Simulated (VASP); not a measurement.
# Bi₂Te₃, charged layer: which settings are enough?

Bi₂Te₃, sheet, 5 atoms in the cell. RPBE; PAW potentials Te, Bi_d (PBE set). VASP 6.6.1.

Wanted: energies over the neutral cell within 0.003 eV.

In-plane mesh in multiples of three: yes; Starting cell: layer relaxed first with the same functional; Charge step (e per cell): 0.02.

POSCAR of the starting run:
```
Bi2Te3
1.0
    4.4830081570      0.0000000000      0.0000000000
    2.2415040785      3.8823989493      0.0000000000
    0.0000000000      0.0000000000     21.6007424208
Te Bi
3 2
Direct
    0.0000000000      0.0000000000      0.5000000000
    0.3333333333      0.3333333333      0.6759370644
    0.6666666667      0.6666666667      0.3240629356
    0.3333333333      0.3333333333      0.4036616670
    0.6666666667      0.6666666667      0.5963383330
```

The series start from vacuum (Å): 14; truncation: LCOARSEN F, default padding; k spacing (1/Å): 0.2; Smearing SIGMA (eV): 0.05; Cutoff ENCUT (eV): 320; PREC: Accurate; ALGO: Normal. Each series keeps the choices made before it, and each single choice may use up half of a tolerance. Times cover all steps of a run.

## Vacuum (Å)

| Vacuum (Å) | Energies over the neutral cell, largest deviation (eV) | Time (s) |
|---|---|---|
| 8 | 0.0000 | 55 |
| 11 | 0.0000 | 64 |
| 14 | 0.0000 | 76 |
| 18 (reference) | 0.0000 | 91 |

Chosen: 8, the loosest value from which every tighter one stays within half of the tolerance.

## Truncation

| Truncation | Energies over the neutral cell, largest deviation (eV) |
|---|---|
| LCOARSEN F, default padding | 0.0000 |
| LCOARSEN T | 0.0000 |
| IPAD 1, FACTOR 0.5 | 0.1562 |

Chosen: LCOARSEN F, default padding.

## k spacing (1/Å)

| k spacing (1/Å) | Energies over the neutral cell, largest deviation (eV) |
|---|---|
| 0.5 | 0.0002 |
| 0.3 | 0.0002 |
| 0.2 | 0.0002 |
| 0.1 (reference) | 0.0000 |

Chosen: 0.5.

## Smearing SIGMA (eV)

| Smearing SIGMA (eV) | Energies over the neutral cell, largest deviation (eV) |
|---|---|
| 0.2 | 0.0024 |
| 0.1 | 0.0011 |
| 0.05 | 0.0004 |
| 0.02 (reference) | 0.0000 |

Chosen: 0.1.

These runs use the 6 × 6 × 1 mesh, and narrower widths need denser meshes.

## Cutoff ENCUT (eV)

| Cutoff ENCUT (eV) | Energies over the neutral cell, largest deviation (eV) |
|---|---|
| 240 | 0.0000 |
| 280 | 0.0000 |
| 320 | 0.0000 |
| 440 (reference) | 0.0000 |

Chosen: 240.

## PREC

| PREC | Energies over the neutral cell, largest deviation (eV) | Time (s) |
|---|---|---|
| Accurate | 0.0000 | 28 |
| Normal | 0.0000 | 18 |

Chosen: Normal, the fastest of those that stay within half of the tolerance.

## ALGO

| ALGO | Energies over the neutral cell, largest deviation (eV) | Time (s) |
|---|---|---|
| Normal | 0.0000 | 18 |
| Fast | 0.0000 | 17 |

Chosen: Normal.

## All choices together

| Input | Energies over the neutral cell, largest deviation (eV) | Time (s) |
|---|---|---|
| uniform background, no truncation (naive) | 0.0941 | 58 |
| chosen settings | 0.0007 | 18 |
| reference settings throughout | 0.0000 | 290 |

The tolerance is met.

Values of the reference run: Energies over the neutral cell: 0.1031, 0.05284, 0 eV over the neutral cell.

## The input

INCAR.step1:
```
PREC = Normal
ENCUT = 240
EDIFF = 1E-6
ISMEAR = 0
SIGMA = 0.1
LREAL = F
LASPH = T
ALGO = Normal
NELM = 150
LWAVE = F
LCHARG = F
GGA = RP
KPAR = 4
KERNEL_TRUNCATION/LTRUNCATE = T
KERNEL_TRUNCATION/IDIMENSIONALITY = 2
KERNEL_TRUNCATION/ISURFACE = 3
KERNEL_TRUNCATION/LCOARSEN = F
```

INCAR.step2, as INCAR.step1 but for:
```
+ NELECT = 47.98
```

INCAR.step3 changes the same tag again: NELECT = 47.99.

KPOINTS:
```
Automatic mesh
0
Gamma
  6 6 1
  0 0 0
```

POSCAR:
```
Bi2Te3
1.0
    4.4830081570      0.0000000000      0.0000000000
    2.2415040785      3.8823989493      0.0000000000
    0.0000000000      0.0000000000     15.6007424208
Te Bi
3 2
Direct
    0.0000000000      0.0000000000      0.5000000000
    0.3333333333      0.3333333333      0.7436019458
    0.6666666667      0.6666666667      0.2563980542
    0.3333333333      0.3333333333      0.3666102253
    0.6666666667      0.6666666667      0.6333897747
```

Commands (each step's output is kept before the next begins):
```
cat potpaw_PBE.64/Te/POTCAR potpaw_PBE.64/Bi_d/POTCAR > POTCAR
cp INCAR.step1 INCAR
mpirun -np 4 vasp_std > vasp.out
rm WAVECAR CHG
cp INCAR.step2 INCAR
mpirun -np 4 vasp_std > vasp.out
rm WAVECAR CHG
cp INCAR.step3 INCAR
mpirun -np 4 vasp_std > vasp.out
```

Limits: An infinite charged layer has no vacuum level far away: the truncated interaction sets the zero in the layer itself, so the energy per hole falls with the charge and equals the ionisation potential only at small charge; spin-orbit coupling, left out here, moves the band edges of Bi compounds by some tenths of an eV.

The chosen input took VASP 6.6.1 18 s on 4 cores (Intel Xeon Platinum 8488C (Sapphire Rapids)), a shared host.

## An input that fails: LDIPOL on a charged cell that isn't cubic

VASP's message: LDIPOL = .TRUE. must be selected only for cubic supercells, since the quadrupole corrections are currently only implemented for this specific geometry. Please change your box, or set ….

Changes against the starting input:
```
(all steps)
- KERNEL_TRUNCATION/LTRUNCATE = True
- KERNEL_TRUNCATION/IDIMENSIONALITY = 2
- KERNEL_TRUNCATION/ISURFACE = 3
- KERNEL_TRUNCATION/LCOARSEN = False
+ LDIPOL = True
+ IDIPOL = 3
+ DIPOL = 0.5 0.5 0.5
+ AMIN = 0.01
```
